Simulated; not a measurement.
BaF2 built on the fluorite prototype, relaxed with r2SCAN in a plane-wave code. The symmetry is Fm-3m (No. 225, cubic); a = 6.194 Å in the conventional setting, 19.81 Å³ an atom. Around Ba lie 8 F at 2.68 Å; around F lie 4 Ba at 2.68 Å.

The axes x, y and z are those of this cell:
```xyz
3
Lattice="0.0000 3.0972 3.0972 3.0972 0.0000 3.0972 3.0972 3.0972 0.0000" Properties=species:S:1:pos:R:3 pbc="T T T"
Ba    0.0000    0.0000    0.0000
F     1.5486    1.5486    1.5486
F     4.6457    4.6457    4.6457
```

Unstrained: PBE gives an indirect gap of 6.840 eV, from Γ–K (0.61 of the way from Γ) to Γ; the least direct gap is 6.940 eV at Γ. The r2SCAN gap is indirect, 7.412 eV (Γ–K (0.61 of the way from Γ) to Γ), below the direct gap of 7.516 eV at Γ. The HSE06 gap is indirect, 8.765 eV (Γ–K (0.61 of the way from Γ) to Γ), below the direct gap of 8.876 eV at Γ. Meshes: PBE 8×8×8, r2SCAN 8×8×8, HSE06 6×6×6. Strains are changes of length per length. After each strain the atoms were relaxed again with r2SCAN within the symmetry that the strain leaves, so tilts or polar shifts that break it weren't tested; points keep the names that they have in the unstrained zone. (Simulation; spin polarisation is off.)

Task: For epitaxial +5.45 % in the plane normal to [111], how far does the free direction move, and what happens to the gap?

Result: The normal strain at zero normal stress is -4.67 %, 0.86 of the in-plane strain with the sign turned. PBE: the gap goes from 6.840 to 6.553 eV (-0.287 eV); the edges go from Γ–K (0.61) → Γ to (0.229, 0.229, 0.448) → Γ. r2SCAN: the gap goes from 7.412 to 7.142 eV (-0.270 eV); the edges go from Γ–K (0.61) → Γ to (0.229, 0.229, 0.448) → Γ.

The runs are scalar-relativistic, without spin-orbit coupling.

Where an edge lies off the special points, it is a point of the mesh or the k point where a search put PBE's edge or least direct gap, reused for the other functionals, whose own edges may lie a little apart.

Coordinates of k points refer to the reciprocal vectors of the primitive cell of the runs.

The meshes of the hybrids are coarse, so their gaps aren't converged to the digits shown.

Wall time of the runs with 3 atoms in the input: PBE single point (2 runs), 1.5 to 5.1 s each; r2SCAN single point (2 runs), 2.9 to 10 s each; HSE06 single point, 88 s. They ran on 4 threads of AMD EPYC (Zen 3), where recorded. Launch command of the longest: `dft run input.yaml --threads 4 --pin off --max-ram 4608MiB --backend cpu --events-out ev --progress --plain --runs-dir out`. This isn't a like-for-like benchmark. Some hosts were shared, so the times are rough. The program was a development build.
